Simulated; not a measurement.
The calculation used an electronic-structure code, DFT PBE, scalar-relativistic, plane waves, PAW. All cells share a 420 eV cutoff and Γ-centred k meshes spaced at most about 0.3 Å⁻¹ (about 0.25 or finer for metals, 2π included). Spin is collinear.

Each guess is relaxed in cell and atoms at zero pressure, on a coarse mesh first where it starts far from rest and then on a converged one. The steps can't lower the symmetry of the start, but it can rise. Energies are static (0 K, no zero-point motion).

Two unrelaxed guesses for CaCrC4N4:

Guess 1. (collinear spin from parallel moments)

```
Ca Cr C N
1.0
     6.12684    0.00000    0.00000
     0.00000    6.12684    0.00000
     0.00000    0.00000    6.12684
Ca Cr C N
1 1 4 4
Direct
  0.00000 0.00000 0.00000
  0.50000 0.50000 0.50000
  0.19845 0.19845 0.19845
  0.19845 0.80155 0.80155
  0.80155 0.19845 0.80155
  0.80155 0.80155 0.19845
  0.30871 0.30871 0.30871
  0.30871 0.69129 0.69129
  0.69129 0.30871 0.69129
  0.69129 0.69129 0.30871
```

Guess 2. (collinear spin from parallel moments)

```
Ca Cr C N
1.0
     6.14070    0.00000    0.00000
     0.00000    6.14070    0.00000
     0.00000    0.00000    6.14070
Ca Cr C N
1 1 4 4
Cartesian
  3.0703 3.0703 3.0703
  0.0000 0.0000 0.0000
  1.1189 1.1189 1.1189
  1.1189 5.0218 5.0218
  5.0218 1.1189 5.0218
  5.0218 5.0218 1.1189
  1.7944 1.7944 1.7944
  1.7944 4.3463 4.3463
  4.3463 1.7944 4.3463
  4.3463 4.3463 1.7944
```

Question: Do they relax into the same structure? If not, which is lower?

Answer: No. Guess 2 ends lower, by 103 meV/atom. Guess 1: P-43m at 23.0 Å³/atom → P-43m at 28.1 Å³/atom; Guess 2: P-43m at 23.2 Å³/atom → P-43m at 26.6 Å³/atom. The shortest distance is 1.17 Å (C–N) in the end of guess 1 and 1.17 Å (C–N) in the end of guess 2. End of guess 1. Conventional cell: a = 6.549 Å. Ca is surrounded by 4 C at 2.50 Å; Cr is surrounded by 4 N at 2.00 Å; C is surrounded by 1 N at 1.17 Å and 1 Ca at 2.50 Å; around N lie 1 C at 1.17 Å and 1 Cr at 2.00 Å. End of guess 2. Conventional cell: a = 6.434 Å. Ca is surrounded by 4 N at 2.35 Å; Cr is surrounded by 4 C at 2.05 Å; around C lie 1 N at 1.17 Å and 1 Cr at 2.05 Å; N has 1 C at 1.17 Å and 1 Ca at 2.35 Å.

Cells without such a test can be saddle points. Shaken at random and relaxed again, the end of guess 2 falls into a cell with space group Cmm2 (No. 35), 115 meV/atom lower and the lowest form computed, so it is a saddle point or a shallow minimum. Even the lowest of the cells shown lies +0.09 eV/atom against the elements. In such compounds of Cr a zero gap at this level may well be an artefact, since no Hubbard U is applied. The magnetic state reached may not be the lowest. Some types were kept out of the candidates beforehand, so the set may lack a known form.
